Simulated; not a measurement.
All numbers below come from DFT PBE, scalar-relativistic, plane waves, PAW. All cells share a 420 eV cutoff and Γ-centred k meshes spaced at most about 0.3 Å⁻¹ (about 0.25 or finer for metals, 2π included). No spin polarisation.

These are static total energies at zero pressure.

Two forms of SiTe5 were relaxed alike.

A. Space group P6/mmm (No. 191), hexagonal, a = 5.552 Å, c = 6.317 Å. Around Si lie 2 Te at 3.16 Å and 12 Te at 3.51 Å; Te on a site of symmetry 3m has 1 Te at 2.85 Å, 3 Te at 3.21 Å, 1 Te at 3.46 Å, 3 Si at 3.51 Å and 3 Te at 3.64 Å; Te on a site of symmetry 6/mmm is surrounded by 2 Si at 3.16 Å and 12 Te at 3.64 Å.

B. Space group P6/mmm (No. 191), hexagonal, a = 6.162 Å, c = 5.743 Å. Around Si lie 6 Te at 3.56 Å (long against covalent radii, as for large ions); Te on a site of symmetry -6m2 is surrounded by 9 Te at 3.38–3.56 Å and 3 Si at 3.56 Å; around Te on a site of symmetry mmm lie 4 Te at 3.08 Å and 4 Te at 3.38 Å.

Question: Which form is favoured at zero pressure, and by what margin per atom?

Answer: A is lower, by 281 meV/atom. A has space group P6/mmm (No. 191), 28.1 Å³/atom and no gap on its mesh; B has the CaCu5 type, space group P6/mmm (No. 191), 31.5 Å³/atom and no gap. Counting Te atoms around Si (those within 1.25 times the shortest such distance or 1.15 times the sum of covalent radii, 1.27 where that leaves under three; a plus sign parts nearer from farther groups; the shortest distance is added where it exceeds 1.18 times the sum of covalent radii), A has Si 2+12 from 3.2 Å and B has Si 6+12 from 3.6 Å. A holds Te–Te pairs (shortest 2.85 Å); in B the shortest Te–Te distance is 3.08 Å, near bonding range too. The denser one is the lower, and pressure would at first widen the difference. Even the lower one lies +0.47 eV/atom against the reference forms of the elements (uncorrected), so neither is stable at this level. Both come from invented guesses. The lowest form computed isn't among them: it has space group P-6m2 (No. 187), 28.6 Å³/atom and lies 230 meV/atom below the best shown.

These runs have no spin–orbit coupling, which can matter for Te. Cells relaxed within their symmetry can be saddle points. Some candidate types were left out of the draw beforehand, so a known form may be missing.
